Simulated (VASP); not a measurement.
# InGa3N4 (Pm) in VASP: a series of runs

The runs below take InGa3N4 through relaxation of cell and atoms, with PBEsol.

Everything below comes from runs of VASP 6.6.1. Logs are shortened: lines on timing, memory, paths and dates and some standing lists are left out, and cuts for length are marked.

### Step 1. Starting point

It takes space group Pm (No. 6, monoclinic). The conventional cell has a = 5.250 Å, b = 3.232 Å, c = 5.598 Å, α = 90.00°, β = 90.00°, γ = 90.00°. In (site symmetry m) is surrounded by 4 N at 1.97 to 1.98 Å. Ga (site symmetry m) is surrounded by 4 N at 1.97 to 1.98 Å. Around Ga (site symmetry m) lie 4 N at 1.97 to 1.98 Å. Around Ga (site symmetry m) lie 4 N at 1.97 to 1.98 Å. Around N (site symmetry m) lie 1 In at 1.97 Å and 3 Ga at 1.98 Å. N (site symmetry m) is surrounded by 4 Ga at 1.97 to 1.98 Å. Around N (site symmetry m) lie 2 Ga at 1.97 to 1.98 Å and 2 In at 1.98 Å. N (site symmetry m) has 3 Ga at 1.97 to 1.98 Å and 1 In at 1.98 Å as nearest neighbours.

The cell was built by a generator and needn't be a form met in nature.

### Step 2. Relaxation of cell and atoms, PBEsol

Input file INCAR:

```
PREC = Accurate
ENCUT = 600
EDIFF = 1E-6
ISMEAR = 0
SIGMA = 0.03
LREAL = F
LASPH = T
NELM = 80
ALGO = Normal
ISIF = 3
LWAVE = F
LCHARG = F
GGA = PS
IBRION = 2
NSW = 90
EDIFFG = -0.01
KPAR = 4
```

Input file KPOINTS:

```
Automatic mesh
0
Gamma
  8 6 6
```

Input file POSCAR:

```
InGa3N4
1.0
   -3.2319284200      0.0000000000      0.0000000000
    0.0000000000      0.0000000000     -5.2503591900
    0.0000000000     -5.5978642400      0.0000000000
In Ga N
1 3 4
Direct
    0.5000000000      0.0000000000      0.1666666700
    0.0000000000      0.0000000000      0.6666666700
    0.0000000000      0.5000000000      0.3333333300
    0.5000000000      0.5000000000      0.8333333300
    0.5000000000      0.6250000000      0.1666666700
    0.0000000000      0.6250000000      0.6666666700
    0.0000000000      0.1250000000      0.3333333300
    0.5000000000      0.1250000000      0.8333333300
```

Potentials or basis: VASP PAW PBE potentials, release 64 (In_d, Ga_d, N).

The run is started by

```
$ cat potpaw_PBE.64/In_d/POTCAR potpaw_PBE.64/Ga_d/POTCAR potpaw_PBE.64/N/POTCAR > POTCAR
$ mpirun -np 4 vasp_std > vasp.out
```

OUTCAR:

```text
PREC = Accurate
   ENCUT = 600
   EDIFF = 1E-6
   ISMEAR = 0
   LREAL = F
   LASPH = T
   NELM = 80
   ISIF = 3
   GGA = PS
   IBRION = 2
   NSW = 90
   EDIFFG = -0.01

 ion  position               nearest neighbor table
   1  0.500  0.000  0.167-   5 1.97   7 1.98   7 1.98   8 1.98   3 3.22   3 3.22   3 3.22   3 3.22
                             4 3.22   4 3.22   2 3.23   2 3.23   2 3.23   2 3.23
   2  0.000  0.000  0.667-   6 1.97   8 1.98   8 1.98   7 1.98   1 3.23   1 3.23   1 3.23   1 3.23

   3  0.000  0.500  0.333-   7 1.97   5 1.98   5 1.98   6 1.98   1 3.22   1 3.22   1 3.22   1 3.22

   4  0.500  0.500  0.833-   8 1.97   6 1.98   6 1.98   5 1.98   1 3.22   1 3.22
   5  0.500  0.625  0.167-   1 1.97   3 1.98   3 1.98   4 1.98
   6  0.000  0.625  0.667-   2 1.97   4 1.98   4 1.98   3 1.98
   7  0.000  0.125  0.333-   3 1.97   1 1.98   1 1.98   2 1.98
   8  0.500  0.125  0.833-   4 1.97   2 1.98   2 1.98   1 1.98

  LATTYP: Found a simple orthorhombic cell.
 ALAT       =     3.2319284200
 B/A-ratio  =     1.6245283025
 C/A-ratio  =     1.7320508107

  Lattice vectors:

 A1 = (  -3.2319284200,   0.0000000000,   0.0000000000)
 A2 = (   0.0000000000,   0.0000000000,  -5.2503591900)
 A3 = (   0.0000000000,  -5.5978642400,   0.0000000000)

Analysis of symmetry for initial positions (statically):
=====================================================================
 Subroutine PRICEL returns:
 Original cell was already a primitive cell.

 Routine SETGRP: Setting up the symmetry group for a
 simple orthorhombic supercell.

 Subroutine GETGRP returns: Found  2 space group operations
 (whereof  2 operations were pure point group operations)
 out of a pool of  8 trial point group operations.

The static configuration has the point symmetry C_1h.

Analysis of symmetry for dynamics (positions and initial velocities):
=====================================================================
 Subroutine PRICEL returns:
 Original cell was already a primitive cell.

 Routine SETGRP: Setting up the symmetry group for a
 simple orthorhombic supercell.

 Subroutine GETGRP returns: Found  2 space group operations
 (whereof  2 operations were pure point group operations)
 out of a pool of  8 trial point group operations.

The dynamic configuration has the point symmetry C_1h.

 Subroutine INISYM returns: Found  2 space group operations
 (whereof  2 operations are pure point group operations),
 and found     1 'primitive' translations
[... 130 lines left out ...]
  Thomas-Fermi vector in A             =   2.605161
   LORBIT       =      0    0 simple, 1 ext, 2 COOP (PROOUT), +10 PAW based schemes
   GGA     = PS    functional components
   LHFCALC =     F    Hartree Fock is set to
   AEXX    =    0.0000 exact exchange contribution
   IVDW    =     0    specifies the selected vdW correction
   LEPSILON=     F    determine dielectric tensor
   LRPA    =     F    only Hartree local field effects (RPA)
 conjugate gradient relaxation of ions
 non-spin polarized calculation
 Gauss-broadening in eV      SIGMA  =   0.03
  energy-cutoff  :      600.00
  volume of cell :       94.99
 maximum number of plane-waves:      3206
 NGX is ok and might be reduce to    28
   NGX = 13   NGY = 21   NGZ = 23

--------------------------------------- Ionic step        1  -------------------------------------------

 number of electron      72.0000006 magnetization

 Free energy of the ion-electron system (eV)
  ---------------------------------------------------
  ext. energy  EPLUGINS =         0.00000000
  ---------------------------------------------------
  free energy    TOTEN  =       -49.83061435 eV

  energy without entropy =      -49.83061435  energy(sigma->0) =      -49.83061435

------------------------ aborting loop because EDIFF is reached ----------------------------------------

  FORCE on cell =-STRESS in cart. coord.  units (eV):
  Direction    XX          YY          ZZ          XY          YZ          ZX
  --------------------------------------------------------------------------------------
  -------------------------------------------------------------------------------------
  Total        5.7917328      5.6181368      6.7563763      0.0000000      0.0020179      0.0000000
  in kB       97.6890726     94.7610320    113.9597003      0.0000000      0.0340351      0.0000000
  external PRESSURE =     102.1366016 kB  Pullay stress =       0.0000000 kB
[... 107 lines left out ...]
  FREE ENERGIE OF THE ION-ELECTRON SYSTEM (eV)
  ---------------------------------------------------
  free  energy   TOTEN  =       -50.5513011457 eV

  energy  without entropy=      -50.5513011457  energy(sigma->0) =      -50.55130115

[... ionic steps 4 to 14 ...]

--------------------------------------- Ionic step       15  -------------------------------------------

 number of electron      72.0000011 magnetization

------------------------ aborting loop because EDIFF is reached ----------------------------------------
[... 79 lines left out ...]
--------------------------------------- Ionic step       17  -------------------------------------------

 number of electron      72.0000011 magnetization

 Free energy of the ion-electron system (eV)
  ---------------------------------------------------
  ext. energy  EPLUGINS =         0.00000000
  ---------------------------------------------------
  free energy    TOTEN  =       -50.64363653 eV

  energy without entropy =      -50.64363653  energy(sigma->0) =      -50.64363653

 E-fermi :   5.9462     XC(G=0): -11.6739

 val. band max:        5.8176949362   @ k =   0.0000   0.0000   0.0000
 cond. band min:       6.7795187041   @ k =   0.0000   0.0000   0.0000
 fundamental gap:      0.9618237679
 Fermi energy:         5.9462293712

 k-point     1 :       0.0000    0.0000    0.0000
  band No.  band energies     occupation
      1      -9.9793      2.00000
      2      -9.3528      2.00000
      3      -9.3456      2.00000
      4      -9.1174      2.00000
      5      -7.7864      2.00000
      6      -7.7845      2.00000
[... 1093 lines left out ...]
     42      12.7279      0.00000
     43      13.2635      0.00000

 [... further k-points ...]

------------------------ aborting loop because EDIFF is reached ----------------------------------------

  FORCE on cell =-STRESS in cart. coord.  units (eV):
  Direction    XX          YY          ZZ          XY          YZ          ZX
  --------------------------------------------------------------------------------------
  -------------------------------------------------------------------------------------
  Total        0.0064862     -0.0036733      0.0107230      0.0000000      0.0077997      0.0000000
  in kB        0.1054650     -0.0597272      0.1743552      0.0000000      0.1268233      0.0000000
  external PRESSURE =       0.0733644 kB  Pullay stress =       0.0000000 kB
[... 23 lines left out ...]
  FREE ENERGIE OF THE ION-ELECTRON SYSTEM (eV)
  ---------------------------------------------------
  free  energy   TOTEN  =       -50.6436365344 eV

  energy  without entropy=      -50.6436365344  energy(sigma->0) =      -50.64363653

 reached required accuracy - stopping structural energy minimisation
```

OSZICAR:

```text
N       E                     dE             d eps       ncg     rms          rms(c)
DAV:   1     0.858634563069E+03    0.85863E+03   -0.36853E+04  9100   0.325E+03
DAV:   2     0.126871898865E+03   -0.73176E+03   -0.70894E+03  8704   0.754E+02
DAV:   3    -0.421025120592E+02   -0.16897E+03   -0.16353E+03  9853   0.260E+02
[... 140 lines left out ...]
       N       E                     dE             d eps       ncg     rms          rms(c)
DAV:   1    -0.506436319625E+02   -0.87352E-05   -0.60832E-03  8663   0.445E-01    0.331E-02
DAV:   2    -0.506436418482E+02   -0.98857E-05   -0.26095E-04 12240   0.159E-01    0.164E-02
DAV:   3    -0.506436374402E+02    0.44080E-05   -0.20598E-05 12414   0.725E-02    0.762E-03
DAV:   4    -0.506436365344E+02    0.90586E-06   -0.42339E-06  8594   0.292E-02
  17 F= -.50643637E+02 E0= -.50643637E+02  d E =-.142308E-04
```

CONTCAR:

```text
InGa3N4
   1.00000000000000
    -3.2586584148834628    0.0000000000000000    0.0000000000000000
     0.0000000000000000    0.0059280450733022   -5.3195900703321772
     0.0000000000000000   -5.6842712406293439    0.0063501339955951
  In              Ga              N
     1     3     4
Direct
     0.5000000000000000    0.9999169117489040    0.1645271998397138
     0.0000000000000000    0.0029666359320420    0.6664466796004503
     0.0000000000000000    0.4988074001231344    0.3396613885211427
     0.5000000000000000    0.5007533471503316    0.8273793504746597
     0.5000000000000000    0.5957185980641169    0.1647706479346098
     0.0000000000000000    0.6309863120503628    0.6678251708812196
     0.0000000000000000    0.1381732800541037    0.3567411491034497
     0.5000000000000000    0.1326775148770047    0.8126484136447542

  0.00000000E+00  0.00000000E+00  0.00000000E+00
  0.00000000E+00  0.00000000E+00  0.00000000E+00
  0.00000000E+00  0.00000000E+00  0.00000000E+00
  0.00000000E+00  0.00000000E+00  0.00000000E+00
  0.00000000E+00  0.00000000E+00  0.00000000E+00
  0.00000000E+00  0.00000000E+00  0.00000000E+00
  0.00000000E+00  0.00000000E+00  0.00000000E+00
  0.00000000E+00  0.00000000E+00  0.00000000E+00
```

It took 20 min on 4 MPI ranks of Intel Xeon Platinum 8488C (Sapphire Rapids), shared host; peak memory 0.54 GiB.

What came out:

```yaml
Free_energy: -50.6436 eV
Relaxed_volume: 12.32 Å³/atom
Relaxed_cell: a = 3.259 Å, b = 5.320 Å, c = 5.684 Å, α = 90.13°, β = 90.00°, γ = 90.00°
Space_group_after_relaxing_to_0.05_Å: Pm (No. 6)
Energy_gained_by_relaxing: 101.6 meV/atom
Ionic_steps: 17
Pressure_after_relaxing: 0.0 GPa
Largest_force_after_relaxing: 0.004 eV/Å
Band_gap_on_the_k_mesh: 0.96 eV, direct
```

Forces in eV/Å, atoms in the order of the input:
```
In   0.000  0.003  0.002
Ga   0.000 -0.002 -0.003
Ga   0.000  0.001  0.002
Ga   0.000 -0.001  0.001
N    0.000  0.000 -0.001
N    0.000 -0.004 -0.001
N    0.000  0.000  0.000
N    0.000  0.003  0.000
```

Step by step:
```tsv
step	energy change (eV)	largest force (eV/Å)	pressure (GPa)	volume (Å³)
1	0.0000	3.7821	10.21	94.99
2	-0.4987	0.8037	-10.07	105.78
3	-0.7207	0.6731	-4.29	101.49
4	-0.8000	0.3302	1.30	97.89
5	-0.8022	0.3002	0.53	98.38
6	-0.8113	0.1023	0.09	98.52
7	-0.8114	0.1165	0.02	98.53
8	-0.8125	0.0489	0.00	98.56
9	-0.8125	0.0439	-0.05	98.57
10	-0.8128	0.0314	0.05	98.53
11	-0.8129	0.0353	0.08	98.51
12	-0.8130	0.0110	-0.06	98.58
13	-0.8130	0.0116	-0.07	98.58
14	-0.8130	0.0114	0.04	98.52
15	-0.8130	0.0105	0.01	98.53
16	-0.8130	0.0104	0.02	98.53
17	-0.8130	0.0041	0.01	98.54
```

Final structure:
```
In Ga N
1.0
    -3.25866    0.00000    0.00000
     0.00000    0.00593   -5.31959
     0.00000   -5.68427    0.00635
In Ga N
1 3 4
Direct
  0.50000 0.99992 0.16453
  0.00000 0.00297 0.66645
  0.00000 0.49881 0.33966
  0.50000 0.50075 0.82738
  0.50000 0.59572 0.16477
  0.00000 0.63099 0.66783
  0.00000 0.13817 0.35674
  0.50000 0.13268 0.81265
```

Caveat: the PAW data sets were made with another functional, which shifts forces and pressure a little; spin-orbit coupling is left out, which moves the levels of the heavy elements.

### Step 3. Relaxation of cell and atoms, PBEsol

This run uses another cell than the first one, of 12.32 Å³/atom, 1.037 times its volume.

Edit INCAR of step 2 so:

```diff
@@ -2,3 +2,3 @@
 ENCUT = 600
-EDIFF = 1E-6
+EDIFF = 1E-7
 ISMEAR = 0
@@ -15,3 +15,3 @@
 NSW = 90
-EDIFFG = -0.01
+EDIFFG = -0.005
 KPAR = 4
```

KPOINTS is that of step 2.

Input file POSCAR:

```
InGa3N4                                 
1.0
   -3.2586584149      0.0000000000      0.0000000000
    0.0000000000      0.0059280451     -5.3195900703
    0.0000000000     -5.6842712406      0.0063501340
  In              Ga              N             
     1     3     4
Direct
     0.5000000000000000    0.9999169117489040    0.1645271998397138
     0.0000000000000000    0.0029666359320420    0.6664466796004503
     0.0000000000000000    0.4988074001231344    0.3396613885211427
     0.5000000000000000    0.5007533471503316    0.8273793504746597
     0.5000000000000000    0.5957185980641169    0.1647706479346098
     0.0000000000000000    0.6309863120503628    0.6678251708812196
     0.0000000000000000    0.1381732800541037    0.3567411491034497
     0.5000000000000000    0.1326775148770047    0.8126484136447542
```

Potentials or basis: VASP PAW PBE potentials, release 64 (In_d, Ga_d, N).

The run is started by

```
$ cat potpaw_PBE.64/In_d/POTCAR potpaw_PBE.64/Ga_d/POTCAR potpaw_PBE.64/N/POTCAR > POTCAR
$ mpirun -np 4 vasp_std > vasp.out
```

Wall time 2.7 min (4 MPI ranks of Intel Xeon Platinum 8488C (Sapphire Rapids), shared host); peak memory 0.54 GiB.

Results (log left out):

| Item | Value |
| --- | --- |
| Free energy | -50.6486 eV |
| Pressure after relaxing | 0.0 GPa |
| Largest force after relaxing | 0.004 eV/Å |
| Band gap on the k mesh | 0.96 eV, direct |

Forces in eV/Å, atoms in the order of the input:
```
In   0.000  0.001  0.003
Ga   0.000 -0.003 -0.003
Ga   0.000  0.001  0.003
Ga   0.000  0.000  0.000
N    0.000  0.001 -0.001
N    0.000 -0.004 -0.002
N    0.000  0.000  0.000
N    0.000  0.004  0.000
```

Final structure:
```cif
data_structure
_symmetry_space_group_name_H-M 'P 1'
_symmetry_Int_Tables_number 1
_cell_length_a 3.2587
_cell_length_b 5.3196
_cell_length_c 5.6843
_cell_angle_alpha 90.128
_cell_angle_beta 90.000
_cell_angle_gamma 90.000
_cell_volume 98.54
loop_
_atom_site_label
_atom_site_type_symbol
_atom_site_fract_x
_atom_site_fract_y
_atom_site_fract_z
_atom_site_occupancy
In1 In 0.50000 0.99992 0.16453 1
Ga1 Ga 0.00000 0.00297 0.66645 1
Ga2 Ga 0.00000 0.49881 0.33966 1
Ga3 Ga 0.50000 0.50075 0.82738 1
N1 N 0.50000 0.59572 0.16477 1
N2 N 0.00000 0.63099 0.66783 1
N3 N 0.00000 0.13817 0.35674 1
N4 N 0.50000 0.13268 0.81265 1
```

Levels at points of the mesh, in eV from the valence-band top:
```tsv
k point	band 33	band 34	band 35	band 36	band 37	band 38	band 39	band 40
(0.00, 0.00, 0.00)	-0.95	-0.26	-0.14	0.00	0.96	3.47	4.56	5.03
(0.50, 0.00, 0.00)	-2.15	-2.10	-2.05	-1.92	4.90	5.32	5.65	6.10
(0.00, 0.50, 0.00)	-0.93	-0.85	-0.49	-0.29	3.05	3.37	3.86	4.31
(0.50, 0.50, 0.00)	-2.04	-1.86	-1.86	-1.15	4.81	5.02	5.30	5.53
(0.00, 0.00, 0.50)	-0.90	-0.85	-0.82	-0.28	3.22	3.55	5.09	5.46
(0.50, 0.00, 0.50)	-2.25	-2.23	-1.17	-0.96	4.30	4.46	4.75	4.79
(0.00, 0.50, 0.50)	-1.58	-1.57	-1.55	-0.71	3.76	4.46	4.58	5.13
(0.50, 0.50, 0.50)	-2.10	-1.91	-1.56	-1.51	3.60	3.63	3.77	4.27
```

Caveat: the relaxation stopped at its first step, so nothing moved; the PAW data sets were made with another functional, which shifts forces and pressure a little; spin-orbit coupling is left out, which moves the levels of the heavy elements.
